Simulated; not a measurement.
# Si: pressure and energy less free atoms against volume scale

Periodic Kohn-Sham DFT of a crystal at fixed atoms, scaled to volume_scale times the given cell; pressure positive in compression, energy less spherical unpolarised free atoms, largest_vzz the field gradient of largest size among the nuclei. The results are calculated, by an electronic-structure code.

The cell before it is scaled or strained (space group P6_3/mmc, No. 194):
```
cell vectors (Å)
   2.6898     0.0000     0.0000
  -1.3449     2.3294     0.0000
   0.0000     0.0000     4.5729
atoms (fractions of the cell vectors)
Si  0.33333  0.66667  0.25000
Si  0.66667  0.33333  0.75000
```

Settings of every row: method all-electron LAPW; functional PBE; relativity scalar; k mesh 15x15x8; filling fermi-dirac; smearing width 0.05 eV; basis error target 1 meV/atom; nucleus gaussian.

Atom start moment: 0 on all atoms.

Limits: the cell comes from a prototype or a list of computed structures and needn't be the stable phase.

```csv
row,volume scale,V (Å³/atom),pressure (GPa),energy less free atoms (eV/atom)
1,0.95,13.61,?,?
2,0.975,13.968,2.308,-4.9069
3,1,14.326,0.028,-4.9095
4,1.025,14.684,-1.946,-4.9073
5,1.05,15.042,-3.678,-4.9009
```

Question: what pressure and energy less free atoms should row 1 give?

Worked fit of pressure. Take u = (V_r/V)^(2/3) − 1 with V_r = 14.505 Å³ an atom, which is twice the finite (Eulerian) strain; such expansions in the strain, on which the Birch-Murnaghan equation of state is built, carry the rest volume and the bulk modulus. The shown rows have u = 0.02547, 0.00831, -0.00814, -0.02394. Least squares give pressure = −0.9933 + 120.541 × u + 353.85 × u² GPa; a straight line predicts inner rows, each left out in turn, worse (root mean square 0.14 against 0.011 GPa). The rows lie off it by 0.002, -0.005, 0.005, -0.002 (root mean square 0.0038 GPa). The pressure vanishes at u = 0.0081, or V = 14.33 Å³ an atom, and there the bulk modulus at fixed shape and fractions is B = −V dP/dV = (2/3)(1 + u) dP/du = 84.8 GPa. Letting shape and atoms relax would as a rule lower it, by much in layered, chain or molecular crystals. The withheld row has u = 0.04337, so the fit gives −0.9933 + 120.541 × (0.04337) + 353.85 × (0.04337)² = 4.900 GPa.

The calculation gave 4.998 GPa. The fit lies 0.098 GPa (2 % of the value, 1.1 % of the column's range) below it; its largest miss of a shown row is 0.005 GPa. This row lies beyond the range of the fit.

Worked fit of energy less free atoms. Take u = (V_r/V)^(2/3) − 1 with V_r = 14.505 Å³ an atom, which is twice the finite (Eulerian) strain; such expansions in the strain, on which the Birch-Murnaghan equation of state is built, carry the rest volume and the bulk modulus. The shown rows have u = 0.02547, 0.00831, -0.00814, -0.02394. Least squares give energy less free atoms = −4.90896 − 0.1344 × u + 8.452 × u² eV/atom; a straight line predicts inner rows, each left out in turn, worse (root mean square 0.0033 against 1.3e-05 eV/atom). All shown rows lie on it to the printed digit. Its lowest point lies at u = 0.0080, or V = 14.33 Å³ an atom, and the curvature there gives the bulk modulus at fixed shape and fractions, B = (4/9)(1 + u)² E″(u)/V = 85.3 GPa. Letting shape and atoms relax would as a rule lower it, by much in layered, chain or molecular crystals. The withheld row has u = 0.04337, so the fit gives −4.90896 − 0.1344 × (0.04337) + 8.452 × (0.04337)² = -4.8989 eV/atom.

The calculation gave -4.8989 eV/atom. The fit meets it to the printed digit. This row lies beyond the range of the fit.

Timing: 5 timed runs behind this (inputs of 2 atoms) took 5.9 to 8.3 s of wall time each (median 6 s), on one thread of Arm Neoverse V2. Launch command: `dft run input.yaml --threads 1 --pin off --max-ram 2048MiB --backend cpu --events-out ev --progress --plain --runs-dir out`. The hosts were shared, so the times are rough. The program was a development build.
